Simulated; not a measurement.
SnS₂ (3R-MoS2 type) at its r2SCAN+rVV10 geometry, in a PAW code. One HSE06 run serves as the base. The settings are then varied one at a time, some on purpose to values that make no sense. Doubtful ones may also carry a cap on iterations. All numbers are computed, and spin polarisation is off unless an edit sets a moment.

Base input:
```yaml
crystal:
  lattice:
    - [1.7895413988, 1.0331922083, 6.0811431723]
    - [-1.7895413988, 1.0331922083, 6.0811431723]
    - [0.0, -2.0663844167, 6.0811431723]
  atoms:
    - { symbol: Sn, position: [1.6245e-06, 1.6245e-06, 1.6245e-06] }
    - { symbol: S, position: [0.4211326501, 0.4211326501, 0.4211326501] }
    - { symbol: S, position: [0.2455323921, 0.2455323921, 0.2455323921] }
kpoints:
  mp_grid: { grid: [4, 4, 4] }
hamiltonian:
  xc: hse06
scf:
  occupations: { method: fixed }
  n_extra_bands: 4
output:
  forces: true
  stress: true
  eigenvalues: true
  write_density: true
  write_potential: true
  elf: true
  volumetric_format: npy
```

Base results:
```
Basis set: ecut = 420 eV, 1293 PW (Γ), FFT grids on a1−a2, a2, −a2+a3
Symmetry: 6 space group operations
Space group: R3m (ITA 160)
k-points: 13 of 64 (time reversal used)
Exchange kernel: α = 0.2500, screened, ω = 0.2079 Å⁻¹, Wigner–Seitz truncation, v(0) = 1023.7811 eV·Å³, q-mesh 4×4×4
hybrid SCF converged: 2 outer / 12 inner (+5 warm-up)
Free energy (F): -7833.598803 eV
Fermi energy:    6.536525 eV
--- Forces (eV/Å), atoms counted from 1 ---
  atom   1  Sn      0.00000      0.00000      0.00148
  atom   2  S       0.00000      0.00000    -0.31229
  atom   3  S       0.00000      0.00000      0.31077
--- Stress (GPa, compression-positive) ---
        0.379454       0.000000       0.000000
        0.000000       0.379454       0.000000
        0.000000       0.000000      -0.622205
  P = ⅓ Tr σ = 0.0456 GPa (0.456 kbar)
--- Band table (eV; the first three rows and the last of 13) ---
  k-point 0: bands = […, -0.6289, 5.6248, 5.6248, 5.9431, 6.3396, 6.3396, 7.9880, 12.4945, 12.5988, 12.5988]
  k-point 1: bands = […, -0.3534, 2.3658, 3.7263, 4.7068, 5.9014, 6.4607, 9.0979, 10.9427, 13.1797, 13.5522]
  k-point 2: bands = […, -1.6304, 1.7326, 2.4642, 4.0025, 5.5201, 6.0694, 8.0329, 9.8380, 12.2855, 13.7555]
  k-point 12: bands = […, 0.6380, 3.7286, 5.4851, 5.4851, 6.5365, 6.5365, 9.1514, 12.1564, 12.5032, 12.5032]
```
The gap over this mesh is 1.451 eV.

Run as `dft run input.yaml --threads 4 --pin off --max-ram 3686MiB --backend cpu --events-out ev --progress --plain --runs-dir out`. Wall time 24 s on 4 threads of Arm Neoverse N1, with other jobs on the host, load about 0.8 per core; peak host memory 0.99 GiB.

Q: Predict the outcome of this edit.
```yaml
hamiltonian:
  xc: pbe0
```

A: The mean stress moves by -0.2 GPa and the gap on the mesh by +0.685 eV (to 2.136). It's another functional on the same cell, so totals aren't comparable.
```
Basis set: ecut = 420 eV, 1293 PW (Γ), FFT grids on a1−a3, a2−a3, a3
hybrid SCF converged: 3 outer / 15 inner (+5 warm-up)
Free energy (F): -7833.233826 eV
Fermi energy:    6.162191 eV
--- Forces (eV/Å), atoms counted from 1 ---
  atom   1  Sn      0.00000      0.00000      0.00249
  atom   2  S       0.00000      0.00000    -0.34387
  atom   3  S       0.00000      0.00000      0.34138
--- Stress (GPa, compression-positive) ---
        0.152340       0.000000       0.000000
        0.000000       0.152340       0.000000
        0.000000       0.000000      -0.809558
  P = ⅓ Tr σ = -0.1683 GPa (-1.683 kbar)
```

Q: These lines are set or replaced. What follows?
```yaml
scf:
  eigensolver: { kind: dense }
```

A: It was cut off at its time limit, after 14 iterations (the base needs 17).
```
Basis set: ecut = 420 eV, 1293 PW (Γ), FFT grids on a1−a3, a2−a3, a3
[warm-up without exact exchange]
SCF iter   1: HF=-7828.488849 eV  Δρ=3.29e-3  dr2=9.11e-3
SCF iter   2: HF=-7828.488684 eV  Δρ=1.56e-3  dr2=3.08e-3
SCF iter   3: HF=-7828.488458 eV  Δρ=8.81e-4  dr2=5.28e-4
SCF iter   4: HF=-7828.488663 eV  Δρ=3.98e-4  dr2=6.29e-5
SCF iter   5: HF=-7828.488751 eV  Δρ=8.62e-5  dr2=4.26e-6
SCF 1 stopped early in 5 iterations: F = -7828.488754 eV  dr2 = 4.26e-6
[exact exchange on]
SCF iter   1: HF=-7833.596215 eV  Δρ=6.42e-3  dr2=2.61e-2
SCF iter   2: HF=-7833.590402 eV  Δρ=2.93e-3  dr2=8.70e-3
SCF iter   3: HF=-7833.588998 eV  Δρ=1.39e-3  dr2=3.44e-3
SCF iter   4: HF=-7833.598903 eV  Δρ=1.02e-3  dr2=6.62e-4
SCF iter   5: HF=-7833.598749 eV  Δρ=1.40e-4  dr2=3.55e-5
SCF iter   6: HF=-7833.598978 eV  Δρ=1.64e-4  dr2=3.11e-5
SCF iter   7: HF=-7833.598970 eV  Δρ=2.30e-5  dr2=1.15e-6
SCF 2 stopped early in 7 iterations: F = -7833.598970 eV  dr2 = 1.15e-6
hybrid outer 1: dexx = +1.184e-2 eV, tail = 3.99e-5 eV
SCF iter   1: HF=-7833.598803 eV  Δρ=3.07e-5  dr2=7.48e-7
SCF iter   2: HF=-7833.598803 eV  Δρ=1.45e-5  dr2=1.67e-7
Free energy (F): -7833.598970 eV
Fermi energy:    6.536350 eV
```
```
Error: SIGTERM received: cancelled by the caller after 2 completed SCF iterations
```

Q: Predict the outcome of this edit.
```yaml
hamiltonian:
  xc: { exchange: pbe, correlation: pbe, exx: { coeff: 0.3, omega: 0.3 } }
```

A: That is 30 % exact exchange, screened with ω = 0.3 1/Å, against HSE06's 25 % screened at 0.208 1/Å. The mean stress moves by -0.3 GPa and the gap on the mesh by -0.061 eV (to 1.390). Totals of different functionals aren't comparable.
Lines that differ from the base's log, and the results:
```
Basis set: ecut = 420 eV, 1293 PW (Γ), FFT grids on a1−a3, a2−a3, a3
Exchange kernel: α = 0.3000, screened, ω = 0.3000 Å⁻¹, Wigner–Seitz truncation, v(0) = 502.1329 eV·Å³, q-mesh 4×4×4
hybrid SCF converged: 2 outer / 13 inner (+5 warm-up)
Free energy (F): -7834.566698 eV
Fermi energy:    6.565719 eV
--- Forces (eV/Å), atoms counted from 1 ---
  atom   1  Sn      0.00000      0.00000      0.00099
  atom   2  S       0.00000      0.00000    -0.35303
  atom   3  S       0.00000      0.00000      0.35200
--- Stress (GPa, compression-positive) ---
        0.172990       0.000000       0.000000
        0.000000       0.172990       0.000000
        0.000000       0.000000      -0.997943
  P = ⅓ Tr σ = -0.2173 GPa (-2.173 kbar)
```

Q: These lines are set or replaced. What follows?
```yaml
hamiltonian:
  xc: { exchange: pbe, correlation: pbe, exx: { coeff: 0.35, omega: 0.3 } }
```

A: That is 35 % exact exchange, screened with ω = 0.3 1/Å, against HSE06's 25 % screened at 0.208 1/Å. The mean stress moves by -0.8 GPa and the gap on the mesh by +0.059 eV (to 1.511). Totals of different functionals aren't comparable.
```
Basis set: ecut = 420 eV, 1293 PW (Γ), FFT grids on a1−a3, a2−a3, a3
Exchange kernel: α = 0.3500, screened, ω = 0.3000 Å⁻¹, Wigner–Seitz truncation, v(0) = 502.1329 eV·Å³, q-mesh 4×4×4
hybrid SCF converged: 3 outer / 15 inner (+5 warm-up)
Free energy (F): -7835.601303 eV
Fermi energy:    6.479907 eV
--- Forces (eV/Å), atoms counted from 1 ---
  atom   1  Sn      0.00000      0.00000      0.00122
  atom   2  S       0.00000      0.00000    -0.44766
  atom   3  S       0.00000      0.00000      0.44643
--- Stress (GPa, compression-positive) ---
       -0.373242       0.000000       0.000000
        0.000000      -0.373242       0.000000
        0.000000       0.000000      -1.656098
  P = ⅓ Tr σ = -0.8009 GPa (-8.009 kbar)
--- Band table (eV; the first three rows and the last of 13) ---
  k-point 0: bands = […, -0.8062, 5.5307, 5.5307, 5.8493, 6.2809, 6.2809, 8.0028, 12.5493, 12.6419, 12.6419]
  k-point 1: bands = […, -0.5145, 2.2285, 3.6132, 4.5991, 5.8309, 6.3818, 9.1075, 10.9520, 13.2331, 13.6219]
  k-point 2: bands = […, -1.8095, 1.5790, 2.3194, 3.8840, 5.4403, 5.9970, 8.0107, 9.8236, 12.3158, 13.8305]
  k-point 12: bands = […, 0.5009, 3.6093, 5.3894, 5.3894, 6.4799, 6.4799, 9.1605, 12.2084, 12.5450, 12.5450]
```

Q: These lines are set or replaced. What follows?
```yaml
hamiltonian:
  xc: { exchange: pbe, correlation: pbe, exx: { coeff: 0.4, omega: 0.3 } }
```

A: That is 40 % exact exchange, screened with ω = 0.3 1/Å, against HSE06's 25 % screened at 0.208 1/Å. The mean stress moves by -1.4 GPa and the gap on the mesh by +0.182 eV (to 1.634). Totals of different functionals aren't comparable.
Lines that differ from the base's log, and the results:
```
Basis set: ecut = 420 eV, 1293 PW (Γ), FFT grids on a1−a3, a2−a3, a3
Exchange kernel: α = 0.4000, screened, ω = 0.3000 Å⁻¹, Wigner–Seitz truncation, v(0) = 502.1329 eV·Å³, q-mesh 4×4×4
hybrid SCF converged: 3 outer / 16 inner (+5 warm-up)
Free energy (F): -7836.641952 eV
Fermi energy:    6.393222 eV
--- Forces (eV/Å), atoms counted from 1 ---
  atom   1  Sn      0.00000      0.00000      0.00134
  atom   2  S       0.00000      0.00000    -0.54144
  atom   3  S       0.00000      0.00000      0.54010
--- Stress (GPa, compression-positive) ---
       -0.912186       0.000000       0.000000
        0.000000      -0.912186       0.000000
        0.000000       0.000000      -2.313328
  P = ⅓ Tr σ = -1.3792 GPa (-13.792 kbar)
```

Spin-orbit coupling is left out, which matters wherever the heavy atoms make up the band edges.

The stress of a hybrid is loosely converged in these runs.

The meshes of the hybrids are coarse, so their gaps aren't converged to the digits shown.
